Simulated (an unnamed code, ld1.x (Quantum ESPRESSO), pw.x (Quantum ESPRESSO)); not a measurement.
**pw.x on fcc Tl: one setting changed**

Potential: norm-conserving RRKJ (Kleinman–Bylander form), ld1.x (Quantum ESPRESSO) 7.5, LDA (PW92); core [Xe] 4f14, reference 5d10 6s2 6p0.5; waves: 6p (bound): rc 2.06 bohr; 5d (bound): rc 2.06 bohr; 6s (bound): rc 1.74 bohr; local part: the s channel; core correction: none; rho0 0.02.

The reference run (k-mesh 12³, cutoffs 85/340 Ry, Fermi–Dirac 0.01 Ry, mixing_beta 0.4, conv_thr 1e-9, no spin) gives 0.19 GPa at 27.244 Å³/atom, where all-electron LAPW gives -0.14 GPa. This run, with its own iteration cap, changes degauss to 1e-05, a wrong or extreme entry chosen on purpose.

```
&control
  calculation='scf', prefix='x', pseudo_dir='./', outdir='./tmp', tstress=.true., disk_io='none'
/
&system
  ibrav=0, nat=1, ntyp=1, ecutwfc=85, ecutrho=340, nbnd=14,
  occupations='smearing', smearing='fd', degauss=1e-05
/
&electrons
  conv_thr=1e-09, mixing_beta=0.4, electron_maxstep=70
/
ATOMIC_SPECIES
Tl 1.0 Tl.UPF
CELL_PARAMETERS angstrom
  0.00000000 2.38825278 2.38825278
  2.38825278 0.00000000 2.38825278
  2.38825278 2.38825278 0.00000000
ATOMIC_POSITIONS crystal
Tl 0.0000 0.0000 0.0000
K_POINTS automatic
12 12 12 0 0 0
```

```bash
pw.x < Tl.scf.in > Tl.scf.out
```

Q: How does the run end?

A: It converges in 7 iterations; the free energy moves by +16.7 meV/atom and the pressure by -0.18 GPa. With next to no smearing the run approaches the zero-width result on this mesh, which converges more slowly with k-points.

```
Message from routine setup:
     using ibrav=0 with symmetry is DISCOURAGED, use correct ibrav instead
     lattice parameter (alat)  =       6.3825  a.u.
     unit-cell volume          =     183.8516 (a.u.)^3
     number of electrons       =        13.00
     number of Kohn-Sham states=           14
     kinetic-energy cutoff     =      85.0000  Ry
     charge density cutoff     =     340.0000  Ry
     scf convergence threshold =      1.0E-09
     Exchange-correlation= PW
     number of k points=    72  Fermi-Dirac smearing, width (Ry)=  0.0000
     iteration #  1     ecut=    85.00 Ry     beta= 0.40
     total energy              =     -99.59808538 Ry
     estimated scf accuracy    <       0.22019364 Ry
     iteration #  2     ecut=    85.00 Ry     beta= 0.40
     total energy              =     -99.61598771 Ry
     estimated scf accuracy    <       0.01436650 Ry
     iteration #  3     ecut=    85.00 Ry     beta= 0.40
     total energy              =     -99.61877317 Ry
     estimated scf accuracy    <       0.00037356 Ry
     iteration #  4     ecut=    85.00 Ry     beta= 0.40
     total energy              =     -99.61878196 Ry
     estimated scf accuracy    <       0.00000342 Ry
     iteration #  5     ecut=    85.00 Ry     beta= 0.40
     total energy              =     -99.61878283 Ry
     estimated scf accuracy    <       0.00000007 Ry
     iteration #  6     ecut=    85.00 Ry     beta= 0.40
     total energy              =     -99.61878283 Ry
     estimated scf accuracy    <          7.8E-09 Ry
     iteration #  7     ecut=    85.00 Ry     beta= 0.40
     the Fermi energy is    11.0746 ev
!    total energy              =     -99.61878283 Ry
     estimated scf accuracy    <          4.3E-11 Ry
     smearing contrib. (-TS)   =      -0.00000010 Ry
     The total energy is F=E-TS. E is the sum of the following terms:
     one-electron contribution =     -19.85795334 Ry
     hartree contribution      =      19.18220328 Ry
     xc contribution           =     -13.10024246 Ry
     ewald contribution        =     -85.84279020 Ry
     convergence has been achieved in   7 iterations
          total   stress  (Ry/bohr**3)                   (kbar)     P=        0.09
     Message from routine punch:
     Nothing written, as per user request (disk_io='none')
```

The run took about 19 s on one core of a shared server CPU.
